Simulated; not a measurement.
A relaxed cell of Co2Si3Ni is given with its symmetry left out. The cell was found from a structure generator's guess, not taken from experiment.

Computed with DFT PBE, scalar-relativistic, plane waves, PAW. Cutoff 420 eV, Γ-centred mesh, Gaussian smearing, collinear spin.

```xyz
12
Lattice="2.8578 0.0000 0.0000 0.0000 10.0505 0.0000 0.0000 0.0000 4.7618" Properties=species:S:1:pos:R:3 pbc="T T T"
Co    1.4289    8.3911    1.5961
Co    1.4289    1.6594    1.5961
Co    0.0000    3.3659    3.1658
Co    0.0000    6.6846    3.1658
Si    1.4289    5.0252    4.0164
Si    1.4289    8.3495    3.9988
Si    1.4289    1.7010    3.9988
Si    0.0000    3.3242    0.7630
Si    0.0000    6.7263    0.7630
Si    0.0000    0.0000    0.7454
Ni    1.4289    5.0252    1.6131
Ni    0.0000    0.0000    3.1487
```

Question: Find its symmetry and describe it.

Answer: Pmmn (No. 59). Conventional cell: a = 2.858 Å, b = 10.050 Å, c = 4.762 Å. Co is surrounded by 6 Si at 2.35–2.40 Å, 2 Ni at 2.68 Å and 4 Co at 2.72–2.86 Å; Si on a site of symmetry mm2 has 4 Co at 2.35 Å, 2 Ni at 2.36–2.40 Å, 4 Si at 2.69 Å and 2 Si at 2.86 Å; Si on a site of symmetry m has 4 Co at 2.35–2.40 Å, 2 Ni at 2.38 Å, 4 Si at 2.65–2.69 Å and 2 Si at 2.86 Å; around Ni lie 6 Si at 2.36–2.40 Å, 4 Co at 2.68 Å and 2 Ni at 2.86 Å.

Question: Is it a metal?

Answer: Yes, bands cross the Fermi level on the 14×4×8 mesh.

Question: Which magnetic moments does it keep?

Answer: 0.14 μB per atom net, the space between the atoms included; by site: Co 0.4 (×4) μB.

The last run used collinear spin, a 14×4×8 mesh (in the run's order of axes) for its 12-atom cell and Gaussian smearing of 0.10 eV. Another magnetic order may lie lower. Symmetry constrained the relaxation, so the result can be a saddle point.

Wall time of the runs with 12 atoms in the input, where recorded: PBE single point, 17 s; PBE cell relaxation (2 runs), 2.3 to 5.3 min each. They ran on 4 threads of Arm Neoverse V2. Launch command: `dft run input.yaml --threads 4 --pin off --max-ram 8192MiB --backend cpu --events-out ev --progress --plain --runs-dir out`. Each time covers all that its run computed. The hosts were shared with other jobs. The program was a development build.
